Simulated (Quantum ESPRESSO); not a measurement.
# stanene, 1 layer, stepped through the field along the normal, part 2 of 4

Wanted: a table for stanene, 1 layer against the field along the normal, and what can be fitted to it.

Quantum ESPRESSO 7.5; plane-wave DFT, PBE, GBRV ultrasoft pseudopotentials.

So far. Step 2 (Relaxing cell and ions of the reference):  The last row is no step: it is a fresh SCF in the final cell with a new plane-wave basis, +40 meV from the row before, a sign that the cell is biased by the basis (Pulay stress).

## (3) SCF with pw.x, 0 V/Å

The self-consistent run of this member.

Level of this step: plane-wave DFT, PBE, GBRV ultrasoft pseudopotentials (Quantum ESPRESSO 7.5).

The input, m0.scf.in:

```
&control
  prefix = 'm0.scf'
  outdir = './out'
  pseudo_dir = './pseudo'
  calculation = 'scf'
  tprnfor = .true.
  tefield = .true.
  dipfield = .true.
/
&system
  ibrav = 0
  nat = 2
  ntyp = 1
  ecutwfc = 40
  ecutrho = 200
  occupations = 'smearing'
  smearing = 'fd'
  degauss = 0.002
  edir = 3
  emaxpos = 0.97
  eopreg = 0.04
  eamp = 0.0
  nbnd = 20
/
&electrons
  conv_thr = 1e-09
  mixing_beta = 0.4
  electron_maxstep = 120
  mixing_mode = 'plain'
/
ATOMIC_SPECIES
  Sn  118.7100  sn_pbe_v1.4.uspp.F.UPF
CELL_PARAMETERS angstrom
  4.54253599500000 0.00000000000000 0.00000000000000
  -2.27126799800000 3.93395156900000 0.00000000000000
  0.00000000000000 0.00000000000000 17.85000000000000
ATOMIC_POSITIONS crystal
  Sn  0.666666666700 0.333333333300 0.472887753900
  Sn  0.333333333300 0.666666666700 0.527112246100
K_POINTS automatic
  6 6 1 0 0 0
```

On the command line:

```
$ OMP_NUM_THREADS=1 mpirun -n 4 pw.x -nk 2 -in m0.scf.in > m0.scf.out
```

The program printed:

```text
[banner, memory and clock lines left out]
Program PWSCF v.7.5 starts
[citation notice left out]

[...]
bravais-lattice index     =            0
     lattice parameter (alat)  =       8.5841  a.u.
     unit-cell volume          =    2152.5944 (a.u.)^3
     number of atoms/cell      =            2
     number of atomic types    =            1
     number of electrons       =        28.00
     number of Kohn-Sham states=           20
     kinetic-energy cutoff     =      40.0000  Ry
     charge density cutoff     =     200.0000  Ry
     scf convergence threshold =      1.0E-09
     mixing beta               =       0.4000
     number of iterations used =            8  plain     mixing
     Exchange-correlation=  SLA  PW   PBX  PBC
                           (   1   4   3   4   0   0   0)

[...]
PseudoPot. # 1 for Sn read from file:
     ./pseudo/sn_pbe_v1.4.uspp.F.UPF
     Pseudo is Ultrasoft + core correction, Zval = 14.0
     Generated by new atomic code, or converted to UPF format
     Using radial grid of  891 points,  6 beta functions with:
                l(1) =   0
                l(2) =   0
                l(3) =   1
                l(4) =   1
                l(5) =   2
                l(6) =   2
     Q(r) pseudized with  8 coefficients,  rinner =    1.350   1.350   1.350
                                                       1.350   1.350

     atomic species   valence    mass     pseudopotential
     Sn               14.00   118.71000     Sn( 1.00)

     No symmetry found

[...]
number of k points=    20  Fermi-Dirac smearing, width (Ry)=  0.0020
[...]
Dense  grid:   102973 G-vectors     FFT dimensions: (  40,  40, 160)

     Smooth grid:    73599 G-vectors     FFT dimensions: (  36,  36, 135)

     Initial potential from superposition of free atoms

     starting charge      25.9999, renormalised to      28.0000

     negative rho (up, down):  4.217E-04 0.000E+00

     Adding external electric field

     Computed dipole along edir(3) :
        Dipole                0.0000 Ry au,          0.0000 Debye
        Dipole field          0.0000 Ry au,

        Potential amp.       -0.0000 Ry
        Total length         32.3823 bohr

     Starting wfcs are   18 randomized atomic wfcs +    2 random wfcs

     per-process dynamical memory:    45.1 Mb

     Self-consistent Calculation

     iteration #  1     ecut=    40.00 Ry     beta= 0.40
     Davidson diagonalization with overlap
     ethr =  1.00E-02,  avg # of iterations =  9.4

     negative rho (up, down):  1.199E-07 0.000E+00

     Adding external electric field

     Computed dipole along edir(3) :
        Dipole                0.0044 Ry au,          0.0112 Debye
        Dipole field          0.0000 Ry au,

        Potential amp.       -0.0017 Ry
        Total length         32.3823 bohr

     total energy              =    -318.05602124 Ry
     estimated scf accuracy    <       2.49029261 Ry

     iteration #  2     ecut=    40.00 Ry     beta= 0.40
[...]
negative rho (up, down):  2.830E-08 0.000E+00

[...]
Dipole               -0.0030 Ry au,         -0.0077 Debye
[...]
total energy              =    -318.35697757 Ry
     estimated scf accuracy    <       0.13633282 Ry

     iteration #  3     ecut=    40.00 Ry     beta= 0.40
[...]
negative rho (up, down):  1.574E-06 0.000E+00

[...]
Dipole                0.0155 Ry au,          0.0394 Debye
[...]
total energy              =    -318.40650906 Ry
     estimated scf accuracy    <       0.01166844 Ry

     iteration #  4     ecut=    40.00 Ry     beta= 0.40
[...]
negative rho (up, down):  8.323E-06 0.000E+00

[...]
Dipole               -0.0313 Ry au,         -0.0795 Debye
[...]
total energy              =    -318.40784628 Ry
     estimated scf accuracy    <       0.00152386 Ry

     iteration #  5     ecut=    40.00 Ry     beta= 0.40
[...]
negative rho (up, down):  2.969E-05 0.000E+00

[...]
Dipole                0.0036 Ry au,          0.0092 Debye
[...]
total energy              =    -318.40794244 Ry
     estimated scf accuracy    <       0.00140220 Ry

     iteration #  6     ecut=    40.00 Ry     beta= 0.40
[...]
negative rho (up, down):  4.424E-05 0.000E+00

[...]
Dipole                0.0004 Ry au,          0.0011 Debye
[...]
total energy              =    -318.40813360 Ry
     estimated scf accuracy    <       0.00005201 Ry

     iteration #  7     ecut=    40.00 Ry     beta= 0.40
[...]
negative rho (up, down):  5.233E-05 0.000E+00

[...]
Dipole               -0.0006 Ry au,         -0.0014 Debye
[...]
total energy              =    -318.40814614 Ry
     estimated scf accuracy    <       0.00000493 Ry

     iteration #  8     ecut=    40.00 Ry     beta= 0.40
[...]
negative rho (up, down):  5.724E-05 0.000E+00

[...]
Dipole               -0.0001 Ry au,         -0.0004 Debye
[...]
total energy              =    -318.40814736 Ry
     estimated scf accuracy    <       0.00000111 Ry

     iteration #  9     ecut=    40.00 Ry     beta= 0.40
[...]
negative rho (up, down):  5.923E-05 0.000E+00

[...]
Dipole                0.0001 Ry au,          0.0003 Debye
[...]
total energy              =    -318.40814767 Ry
     estimated scf accuracy    <       0.00000011 Ry

     iteration # 10     ecut=    40.00 Ry     beta= 0.40
[...]
negative rho (up, down):  6.070E-05 0.000E+00

[...]
Dipole                0.0000 Ry au,          0.0000 Debye
[...]
total energy              =    -318.40814773 Ry
     estimated scf accuracy    <       0.00000004 Ry

     iteration # 11     ecut=    40.00 Ry     beta= 0.40
[...]
negative rho (up, down):  6.270E-05 0.000E+00

[...]
Dipole               -0.0001 Ry au,         -0.0002 Debye
[...]
End of self-consistent calculation

          k = 0.0000 0.0000 0.0000 (  9217 PWs)   bands (ev):

   -23.0972 -23.0972 -22.9820 -22.9820 -22.9203 -22.9086 -22.7190 -22.7190
   -22.6540 -22.6540 -11.1442  -5.0221  -1.7139  -1.7139  -0.8911   0.0676
     1.7302   1.7302   2.3718   2.4235

          k = 0.0000 0.1925 0.0000 (  9203 PWs)   bands (ev):

   -23.1024 -23.0985 -22.9855 -22.9636 -22.9184 -22.8866 -22.7477 -22.7434
   -22.6498 -22.6346 -10.8907  -5.3328  -3.1482  -2.1747   0.0392   0.3105
     1.8565   2.5139   2.6184   2.6821

[...]
the Fermi energy is    -1.7575 ev

!    total energy              =    -318.40814771 Ry
     estimated scf accuracy    <          5.2E-10 Ry
     smearing contrib. (-TS)   =      -0.00022848 Ry
     internal energy E=F+TS    =    -318.40791923 Ry

     The total energy is F=E-TS. E is the sum of the following terms:
     one-electron contribution =    -785.83898542 Ry
     hartree contribution      =     400.79112511 Ry
     xc contribution           =     -85.89311964 Ry
     ewald contribution        =     152.53306072 Ry
     electric field correction =       0.00000000 Ry

     convergence has been achieved in  11 iterations

     negative rho (up, down):  6.270E-05 0.000E+00

     Forces acting on atoms (cartesian axes, Ry/au):

     atom    1 type  1   force =    -0.00000018    0.00000006   -0.00211759
     atom    2 type  1   force =     0.00000018   -0.00000006    0.00211759

     Total force =     0.002995     Total SCF correction =     0.000161

[...]
```

Run time: 27 s. Hardware: 4 MPI ranks of Intel Xeon Platinum 8259CL at 2.50GHz (Skylake/Cascade Lake), shared host; peak memory 0.63 GiB.

This step gave:

```
free energy                          : -4332.1635 eV
energy at zero smearing              : -4332.1620 eV
Fermi energy                         : -1.758 eV
dipole along the normal              : -4.16e-5 e·Å
valence top, on the run's zero       : -1.714 eV
conduction bottom, on the run's zero : -1.823 eV
```

By band count these two levels touch or overlap: there is no gap, and they are no band edges.

## (4) Potential by pp.x, 0 V/Å

plot_num = 11 writes the bare and Hartree potential, from which vacuum levels or, in a crystal, the mean potential are read.

The input, m0.pot.in:

```
&inputpp
  prefix = 'm0.scf'
  outdir = './out'
  filplot = 'm0.pot.dat'
  plot_num = 11
/
```

On the command line:

```
$ OMP_NUM_THREADS=1 mpirun -n 4 pp.x -in m0.pot.in > m0.pot.out
```

The program printed:

```text
[banner, memory and clock lines left out]
Program POST-PROC v.7.5 starts

          URL

     ./out/m0.scf.save/

     IMPORTANT: XC functional enforced from input :
     Exchange-correlation= PBE
                           (   1   4   3   4   0   0   0)
     Any further DFT definition will be discarded
     Please, verify this is what you really want

     negative rho (up, down):  6.270E-05 0.000E+00

     Adding external electric field

     Computed dipole along edir(3) :
        Dipole               -0.0001 Ry au,         -0.0002 Debye
        Dipole field         -0.0000 Ry au,

        Potential amp.        0.0000 Ry
        Total length         32.3823 bohr

     Calling punch_plot, plot_num =  11

     Adding external electric field

     Computed dipole along edir(3) :
        Dipole               -0.0001 Ry au,         -0.0002 Debye
        Dipole field         -0.0000 Ry au,

        Potential amp.        0.0000 Ry
        Total length         32.3823 bohr

     Writing data to file  m0.pot.dat
     Message from routine chdens:
     namelist plot not found or invalid, exiting
```

The job ended after 1.6 s (4 MPI ranks; peak memory 0.12 GiB; 5.5 s of CPU time).

Read from the output:

```
work function of the upper face                                       : 4.281 eV
slope of the potential above                                          : 8.38e-5 eV/Å
upper vacuum line continued to the top atoms, over the Fermi level    : 4.281 eV
work function of the lower face                                       : 4.281 eV
slope of the potential below                                          : -6.96e-5 eV/Å
lower vacuum line continued to the bottom atoms, over the Fermi level : 4.280 eV
```

Electrostatic potential energy of an electron, with the sawtooth; zero at the Fermi level. Table of potential energy, planar mean by z:

z (Å), potential energy, planar mean (eV) and a bar from the least value:
```
        0        4.3 ##############################
        1        4.3 ##############################
        2        4.3 ##############################
        3        4.3 ##############################
        4        4.3 ##############################
        5        4.3 ##############################
        6        4.2 ##############################
        7        3.4 ############################
        8       -4.5 ############
        9      -10.6 
       10       -2.6 ################
       11        3.7 #############################
       12        4.2 ##############################
       13        4.3 ##############################
       14        4.3 ##############################
       15        4.3 ##############################
       16        4.3 ##############################
       17        4.3 ##############################
```

(Part 2 of 4 ends here.)

[Logs are printed without paths, hosts, clocks, repeated set-up lines and the standing remarks that a program may print on its own settings, such as how far it seeks lower states.]

[Hosts, paths, dates, database ids (printed as entryN), source tags and the programs' standing remarks are cut or masked in the printed files.]

[Maps of the electrostatic potential energy from the unnamed code leave out the sawtooth potential of an applied field or a dipole correction, so their vacuum need not be flat; planar profiles and work functions include it.]
